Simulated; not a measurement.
All numbers below come from an electronic-structure code, DFT PBE, scalar-relativistic, plane waves, PAW. All cells share a 420 eV cutoff and Γ-centred k meshes spaced at most about 0.3 Å⁻¹ (about 0.25 or finer for metals, 2π included). No spin polarisation.

Temperature and zero-point effects are left out.

Question: Which of these relaxed structures of Na3ScTlP3 is the lowest in energy?
A.

Space group R3m:H (No. 160). a = 6.633 Å, b = 6.633 Å, c = 15.122 Å, α = 90.00°, β = 90.00°, γ = 120.00°
```csv
atom,site,symmetry,x,y,z
Na,9b,.m,0.1624,0.8376,0.0483
Sc,3a,3m,0.3333,0.6667,0.2642
Tl,3a,3m,0.3333,0.6667,0.5080
P,9b,.m,0.1168,0.8832,0.2318
```

B.

Space group P4mm (No. 99). a = 4.953 Å, b = 4.953 Å, c = 7.939 Å, α = 90.00°, β = 90.00°, γ = 90.00°
| atom | site | symmetry | x | y | z |
| --- | --- | --- | --- | --- | --- |
| Na | 1b | 4mm | 0.5000 | 0.5000 | 0.6265 |
| Na | 2c | 2mm. | 0.5000 | 0.0000 | 0.3059 |
| Sc | 1b | 4mm | 0.5000 | 0.5000 | 0.0131 |
| Tl | 1a | 4mm | 0.0000 | 0.0000 | 0.6474 |
| P | 2c | 2mm. | 0.5000 | 0.0000 | 0.9140 |
| P | 1a | 4mm | 0.0000 | 0.0000 | 0.0128 |

C.

Space group Cm (No. 8). a = 7.872 Å, b = 7.371 Å, c = 8.535 Å, α = 90.00°, β = 100.06°, γ = 90.00°
```tsv
atom	site	symmetry	x	y	z
Na	4b	1	0.7670	0.2542	0.9345
Na	2a	m	0.5850	0.5000	0.2953
Sc	2a	m	0.4653	0.5000	0.6709
Tl	2a	m	0.9772	0.5000	0.5717
P	4b	1	0.2096	0.7649	0.5765
P	2a	m	0.5190	0.5000	0.9677
```

Answer: C. The next of these, A, lies 163 meV/atom higher. Counting P atoms around Na, Sc and Tl (those within 1.25 times the shortest such distance or 1.15 times the sum of covalent radii; a plus sign parts nearer from farther groups; the shortest distance is added where it exceeds 1.18 times the sum of covalent radii; a slash parts the counts of unlike sites): C has Na 2+1/3, Sc 1+4, Tl 4; A has Na 3, Sc 3, Tl 6 from 3.5 Å; B has Na 1+2/4 from 3.4 Å, Sc 4, Tl 1+4. A holds P–P units of three or more atoms (shortest 2.32 Å) (bonds between like non-metal atoms; other contacts aren't counted). Origin: A and B, invented; C, invented, then shaken at random and relaxed again.

For metals, differences of a few meV/atom aren't resolved. These runs have no spin–orbit coupling, which can matter for Tl. Cells relaxed within their symmetry can be saddle points. Some candidate types were left out of the draw beforehand, so a known form may be missing.
